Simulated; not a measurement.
An input:

```yaml
crystal:
  lattice:
    - [-2.4814782791, 2.0335407734, 1.8156132341]
    - [2.0335407734, -2.4814782791, 1.8156132341]
    - [4.455817365, 4.455817365, -2.6360115961]
  atoms:
    - { symbol: "Y", position: [0.9583425147, 0.0416574853, 1.0] }
    - { symbol: "Y", position: [0.7916574853, 0.2083425147, 0.5] }
hamiltonian:
  xc: revpbe
  pseudopotentials:
    kind: paw
    paw:
      "Y": "pseudopotentials/Y.paw"
basis:
  ecutwfc: 420
  fft_grid_basis: typed
kpoints:
  mp_grid: { grid: [18, 18, 9], shift: [0, 0, 0] }
magnetization:
  spin_polarized: false
scf:
  occupations: { method: fermi_dirac, width: 0.1 }
```

Terminal output

```
Engine: dft, aarch64-unknown-linux-gnu
Pseudopotentials: kind: paw
Pseudopotential: Y, paw, valence charge 11, recommended cutoff 420 eV (normal) 
Functional definition: revPBE
  parameter kappa = 1.245
  parameter beta = 0.06672455060314922
  exchange = pbe_x(kappa = kappa, mu = beta*pi^2/3)
  correlation = pbe_c(beta = beta)
Crystal: 2 atoms, lattice volume = 67.722 Å³
Basis set: ecut = 420 eV, 1339 PW (Γ)
Bands: 15, of which v1, the nominal top of the filled ones, is band 11 counted from 1 (10 counted from 0)
Symmetry: 4 space group operations
Space group: C2/c (ITA 15), of the structure as read, at distance tolerance 4.1e-5 Å
k-points: 775 of 2916
Non-local potential: Y, projectors of the file, l = 0: 3, l = 1: 2, l = 2: 2, l = 3: 1
PAW form: soft (Blöchl's): semilocal exchange-correlation on the pseudo side does not see the compensation charge
PAW frozen core: Y, regenerated for the run's functional, and the local potential with it (the file was generated under x = pbe(κ = 0.804, μ = 0.2195149727645171), c = pbe(β = 0.06672455060314922))
PAW one-centre angular grid: Y, 590 points (default); XC on 64 Gauss nodes
Initial density: superposition of atomic densities (neutral atoms: chi_scale 0, normalization atom), corrected by the library's trained network
Initial wavefunctions: pseudopotential atomic-orbital guess
Functional: x = revpbe(κ = 1.245, μ = 0.2195149727645171), c = pbe(β = 0.06672455060314922)
SCF iter   1: F=—  HF=-7707.078745 eV  |F-HF|=—  |Δ(HF+E_count)|=         —  Δρ=2.18e-3  dr2=2.22e-3  ethr=1.77e-3  ⟨swp⟩=4.2  Hψ=50450  notcnv=0
SCF iter   2: F=—  HF=-7707.080166 eV  |F-HF|=—  |Δ(HF+E_count)|=   1.42e-3  Δρ=1.44e-3  dr2=9.79e-4  ethr=1.01e-5  ⟨swp⟩=2.1  Hψ=25127  notcnv=0
SCF iter   3: F=—  HF=-7707.081102 eV  |F-HF|=—  |Δ(HF+E_count)|=   9.36e-4  Δρ=2.82e-4  dr2=7.04e-5  ethr=4.45e-6  ⟨swp⟩=3.0  Hψ=19611  notcnv=0
SCF iter   4: F=—  HF=-7707.081086 eV  |F-HF|=—  |Δ(HF+E_count)|=   1.62e-5  Δρ=1.62e-4  dr2=1.06e-5  ethr=3.20e-7  ⟨swp⟩=2.6  Hψ=18105  notcnv=0
iter 5 did not close the SCF: its close was put off for the readings that it lacked (scf_convergence_deferred on its scf_iter line)
SCF iter   5: F=-7707.081088 eV  HF=-7707.081088 eV  |F-HF|=1.84e-8  |Δ(HF+E_count)|=   2.04e-6  Δρ=1.38e-5  dr2=6.89e-8  ethr=4.81e-8  ⟨swp⟩=2.5  Hψ=20642  notcnv=0
SCF iter   6: F=-7707.081088 eV  HF=-7707.081088 eV  |F-HF|=5.09e-9  |Δ(HF+E_count)|=   1.98e-9  Δρ=4.08e-6  dr2=9.10e-9  ethr=3.13e-10  ⟨swp⟩=1.0  Hψ=34146  notcnv=0
SCF 1 converged in 6 iterations: F = -7707.081088 eV  dr2 = 9.10e-9
SCF converged after 6 iterations
Free energy (F): -7707.081088 eV
Harris-Foulkes:  -7707.081088 eV  (|F-HF|=5.09e-9)
Internal energy: -7706.956869 eV  (E = F + TS)
E sigma→0 (E₀):  -7707.018978 eV
Entropy (-TS):   -0.124218 eV (-62.109 meV/atom)
Fermi energy:    9.062551 eV
--- Per-component energies (eV) ---
  E_band       = -251.222172
  E_kinetic    = 607.909878
  E_local      = -1249.732257  (includes V_loc(G=0)·N_el)
  E_nonlocal   = 98.815789
  E_hartree    = 396.731292
  E_xc         = -345.988078
  E_vxc        = -396.389103  (∫ρ·V_xc dr)
  E_paw        = -5659.579316  (= ΣΔE_a)
  E_vpaw       = -105.285918  (= ΣTr[D̂ρ^β])
  E_aug_tail   = 0.000007  (compensation charges beyond the density's cutoff)
  E_ewald      = -1555.010748
  E_core_change = -0.103437  (= ΣΔE_core)
  E_smearing   = -0.124218  (= −TS)
  E_closure    = -0.000000  (closes the sum)
  Σ components = -7707.081088   (vs F -7707.081088, Δ=0.00e0)
```

Time and hardware: the run behind this (2 atoms in its input) needed 16 s of wall time on 2 threads of Arm Neoverse V1. The host was shared, so the time is rough. The program was a development build.
